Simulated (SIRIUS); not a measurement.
The system is CuO.

```
Cu O
1.0
     2.83633    0.00000    0.00000
    -1.41816    2.45633    0.00000
     0.00000    0.00000    2.76811
Cu O
1 1
Direct
  0.00000 0.00000 0.00000
  0.66667 0.33333 0.50000
```

Measurements of this composition are mostly on another form, of space group No. 15.

Base run:

* Program: SIRIUS 7.10.0
* Functional: LDA
* Potentials or basis: PseudoDojo 0.4.1 PBE standard (scalar relativistic)
* Cutoff: 1254 eV
* Density cutoff: 5016 eV
* k mesh: 9 × 9 × 8
* Occupations: fermi-dirac, width 0.05 eV
* Spin: no spin polarisation

Its results: band gap on the k mesh none (metal or under the smearing width); pressure -16.9 GPa.

**Question.** The run is repeated on the same cell with these changes: functional from LDA to revPBE; libxc names from ["XC_LDA_X", "XC_LDA_C_PW"] to ["XC_GGA_X_PBE_R", "XC_GGA_C_PBE"]. What comes out?

**Answer.** Band gap on the k mesh none (metal or under the smearing width); pressure 3.2 GPa.

Caveats: the potentials were made for another functional, which shifts forces and pressure; an odd number of electrons without spin polarisation forces a metal; a magnetic or distorted state may lie lower; the run has no spin polarisation; semilocal functionals often make such compounds metallic where correlation or magnetic order opens a gap, which also shifts bond lengths.

Not every run made on this cell is shown here.

Wall time of the runs with 2 atoms in the input: revPBE single point, 52 s; LDA single point, 52 s. They ran on one thread of Arm Neoverse V1. The times give a sense of scale, and aren't a controlled comparison. The hosts were shared, so the times are rough.
